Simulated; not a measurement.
Level of theory: DFT PBE, scalar-relativistic, plane waves, PAW. All cells share a 420 eV cutoff and Γ-centred k meshes spaced about 0.3 Å⁻¹ or finer (0.25 for metals, 2π included). No spin polarisation.

Structures of CdTe2Pb3, relaxed with PBE:

A.

```
Cd Te Pb
1.0
     4.37336    0.00000    0.00000
    -2.18668    3.78744    0.00000
     0.00000    0.00000   12.21897
Cd Te Pb
1 2 3
Cartesian
  0.0000 0.0000 0.0000
  0.0000 2.5250 8.1779
  2.1867 1.2625 4.0411
  0.0000 2.5250 2.0160
  2.1867 1.2625 10.2030
  0.0000 0.0000 6.1095
```

B.

```
Cd Te Pb
1.0
     4.60835    0.00000    0.00000
     0.00000    4.60835    0.00000
     0.00000    0.00000    9.22902
Cd Te Pb
1 2 3
Direct
  0.50000 0.50000 0.00000
  0.50000 0.00000 0.32267
  0.00000 0.50000 0.67733
  0.00000 0.00000 0.00000
  0.50000 0.00000 0.67502
  0.00000 0.50000 0.32498
```

C.

```
Cd Te Pb
1.0
     4.09633    0.00000    0.00000
     0.00000    4.09633    0.00000
     0.00000    0.00000   11.31081
Cd Te Pb
1 2 3
Direct
  0.50000 0.50000 0.17287
  0.00000 0.00000 0.00094
  0.50000 0.50000 0.51351
  0.00000 0.00000 0.64033
  0.00000 0.00000 0.30267
  0.50000 0.50000 0.86968
```

With PBE the energies per atom relative to A are: B −15 meV, C +49 meV.

Question: Does r2SCAN, as single points on these cells at 500 eV, keep the order?

Answer: Two of them come within 10 meV/atom on cells that aren't relaxed at this level, so their order isn't resolved.

| cell | group | coarse PBE screen (meV/atom, to 10) | PBE, fine mesh (meV/atom) | r2SCAN at the PBE cell (meV/atom) | r2SCAN pressure (GPa) | gap PBE (eV) | gap r2SCAN (eV) |
| --- | --- | --- | --- | --- | --- | --- | --- |
| A | P-3m1 | 0 | 0 | 0 | -0.9 | 0.00 | 0.00 |
| B | P-4m2 | -30 | -15 | -9 | -0.7 | 0.00 | 0.00 |
| C | P4mm | 70 | 49 | 65 | -0.8 | 0.00 | 0.00 |

Energies count from A, gaps are read on the mesh, and pressure is positive in compression.

The k mesh leaves some 4 meV/atom of noise in the energy of each metallic cell. No dispersion correction is applied, so the spacing and binding between layers, chains or molecules are poorly described (P4mm), and this can change margins and order among such cells. These runs have no spin–orbit coupling, which can matter for Pb and Te. With atoms moved at random, B (by 22 meV/atom) fell into a lower structure. A and C had no clear such test and can be saddle points.

Wall times, where recorded: r2SCAN single point (3 runs, 6 atoms), 98 s to 1.7 min each on one thread; PBE cell relaxation (3 runs, 6 atoms), 3.4 to 13 min each on one thread; PBE phonon run, 23 min on 3 threads. They ran on Arm Neoverse V1. Launch command of the longest: `dft run input.yaml --threads 3 --pin off --max-ram 7680MiB --backend cpu --events-out ev --progress --plain --runs-dir out`. This isn't a like-for-like benchmark. The hosts were shared, and the program was a development build.
